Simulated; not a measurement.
PdSb in the zincblende structure

The computed numbers are results of PBEsol, scalar-relativistic (no spin polarisation) in a plane-wave PAW code at 420 eV, Γ-centred 10×10×10 mesh, 0.05 eV Gaussian smearing. The datasets are the program's generated set soft_2.

```
Pd Sb
1.0
     0.00000    2.95795    2.95795
     2.95795    0.00000    2.95795
     2.95795    2.95795    0.00000
Pd Sb
1 1
Direct
  0.00000 0.00000 0.00000
  0.25000 0.25000 0.25000
```

This is a trial structure; measured cells of the compound in the Crystallography Open Database are in space group P63/mmc.

The cell has space group F-43m (read at 0.01 Å). In it the stress is 0.03, 0.03, 0.03, 0.00, 0.00, 0.00 GPa and the largest force component 0.000 eV/Å. Each change below starts from this cell, without further relaxation. Stress is in GPa, positive in compression, in the order xx, yy, zz, yz, xz, xy; energies are counted from the cell above and are free energies with the smearing's entropy, which match forces and stress in a metal.

Question: One atom was moved along a Cartesian axis, and these forces appeared. Which atom, and about how far?
```tsv
atom	Fx (eV/Å)	Fy	Fz
Pd1	0.000	-1.693	0.000
Sb2	0.000	1.693	0.000
```

Answer: Atom 1 (Pd) is moved by 0.20 Å along y; the energy changes by 172.8 meV per cell. Moving the other atom the opposite way is the same thing.

Question: A single strain component, atoms carried along, gave the stress -1.59, -1.56, -1.56, 0.00, 0.00, 0.00. Which component, and about how large?

Answer: An engineering strain of 2 % in xx; the energy changes by 5.1 meV per cell.

For elements this heavy, spin–orbit coupling would shift levels and gaps; it isn't included here. The cell is a metal with an odd number of electrons, and spin polarisation wasn't tried.

Timing: 3 timed runs behind this (PBEsol single point; inputs of 2 atoms) needed 4.8 to 11 s of wall time each, on 4 threads (processor not recorded). Launch command: `dft run input.yaml --threads 4 --pin off --max-ram 4096MiB --backend cpu --events-out ev --progress --plain --runs-dir out`. The program was a development build.
